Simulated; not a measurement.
An input:

```yaml
crystal:
  lattice:
    - [0.0, 2.4898684577, 2.4898684577]
    - [2.4898684577, 0.0, 2.4898684577]
    - [2.4898684577, 2.4898684577, 0.0]
  atoms:
    - { symbol: Sn, position: [0.0, 0.0, 0.0] }
hamiltonian:
  xc: blyp
  pseudopotentials:
    kind: paw
    paw:
      Sn: "pseudopotentials/Sn.paw"
basis:
  ecutwfc: 420
  fft_grid_basis: typed
kpoints:
  mp_grid: { grid: [18, 18, 18], shift: [0, 0, 0] }
magnetization:
  spin_polarized: false
scf:
  occupations: { method: fermi_dirac, width: 0.1 }
```

and its output:

```
Engine: dft, aarch64-unknown-linux-gnu
Pseudopotentials: kind: paw
Pseudopotential: Sn, paw, valence charge 14, recommended cutoff 420 eV (normal) 
Functional definition: BLYP
  parameter beta = 0.0042
  parameter a = 0.04918
  parameter b = 0.132
  parameter c = 0.2533
  parameter d = 0.349
  exchange = b88_x(beta = beta)
  correlation = lyp_c(a = a, b = b, c = c, d = d)
Crystal: 1 atoms, lattice volume = 30.872 Å³
Basis set: ecut = 420 eV, 609 PW (Γ), exchange–correlation on 48×48×48 points (8 copies of the dense FFT grid, shifted against one another)
Bands: 11, of which v1, the nominal top of the filled ones, is band 7 counted from 1 (6 counted from 0)
Symmetry: 48 space group operations
Space group: Fm-3m (ITA 225), of the structure as read, at distance tolerance 3.1e-5 Å
k-points: 195 of 5832
Non-local potential: Sn, projectors of the file, l = 0: 2, l = 1: 2, l = 2: 2, l = 3: 2
PAW form: soft (Blöchl's): semilocal exchange-correlation on the pseudo side does not see the compensation charge
PAW frozen core: Sn, regenerated for the run's functional, and the local potential with it (the file was generated under x = pbe(κ = 0.804, μ = 0.2195149727645171), c = pbe(β = 0.06672455060314922))
PAW one-centre angular grid: Sn, 590 points (default); XC on 64 Gauss nodes
Initial density: superposition of atomic densities (neutral atoms: chi_scale 0, normalization atom), corrected by the library's trained network
Initial wavefunctions: pseudopotential atomic-orbital guess
Functional: x = b88, c = lyp
SCF iter   1: F=—  HF=-6040.406483 eV  |F-HF|=—  |Δ(HF+E_count)|=         —  Δρ=6.80e-3  dr2=1.17e-2  ethr=1.77e-3  ⟨swp⟩=5.0  Hψ=12546  notcnv=0
SCF iter   2: F=—  HF=-6040.405076 eV  |F-HF|=—  |Δ(HF+E_count)|=   1.41e-3  Δρ=4.31e-3  dr2=5.25e-3  ethr=8.36e-5  ⟨swp⟩=1.2  Hψ=3751  notcnv=0
SCF iter   3: F=—  HF=-6040.404678 eV  |F-HF|=—  |Δ(HF+E_count)|=   3.98e-4  Δρ=6.50e-4  dr2=1.37e-4  ethr=3.75e-5  ⟨swp⟩=1.8  Hψ=2384  notcnv=0
SCF iter   4: F=—  HF=-6040.404715 eV  |F-HF|=—  |Δ(HF+E_count)|=   3.68e-5  Δρ=5.05e-4  dr2=7.01e-5  ethr=9.81e-7  ⟨swp⟩=2.0  Hψ=3494  notcnv=0
SCF iter   5: F=—  HF=-6040.404667 eV  |F-HF|=—  |Δ(HF+E_count)|=   4.76e-5  Δρ=6.39e-5  dr2=1.49e-6  ethr=5.01e-7  ⟨swp⟩=2.0  Hψ=3481  notcnv=0
SCF iter   6: F=-6040.404667 eV  HF=-6040.404667 eV  |F-HF|=5.72e-8  |Δ(HF+E_count)|=   5.15e-7  Δρ=1.08e-5  dr2=4.70e-8  ethr=7.14e-10  ⟨swp⟩=1.9  Hψ=6751  notcnv=0
SCF 1 converged in 6 iterations: F = -6040.404667 eV  dr2 = 4.70e-8
SCF converged after 6 iterations
Free energy (F): -6040.404667 eV
Harris-Foulkes:  -6040.404667 eV  (|F-HF|=5.72e-8)
Internal energy: -6040.384213 eV  (E = F + TS)
E sigma→0 (E₀):  -6040.394440 eV
Entropy (-TS):   -0.020454 eV (-20.454 meV/atom)
Fermi energy:    9.579060 eV
--- Per-component energies (eV) ---
  E_band       = -98.421552
  E_kinetic    = 185.816604
  E_local      = -913.147345  (includes V_loc(G=0)·N_el)
  E_nonlocal   = -33.506152
  E_hartree    = 552.231423
  E_xc         = -380.195747
  E_vxc        = -94.156396  (∫ρ·V_xc dr)
  E_paw        = -4152.191680  (= ΣΔE_a)
  E_vpaw       = -347.880998  (= ΣTr[D̂ρ^β])
  E_aug_tail   = -0.000000  (compensation charges beyond the density's cutoff)
  E_ewald      = -1299.265037
  E_core_change = -0.126277  (= ΣΔE_core)
  E_smearing   = -0.020454  (= −TS)
  E_closure    = -0.000000  (closes the sum)
  Σ components = -6040.404667   (vs F -6040.404667, Δ=0.00e0)
```

The run behind this took 1.5 s of wall time on 2 threads of Arm Neoverse V1. The host was shared with other jobs. The program was a development build.
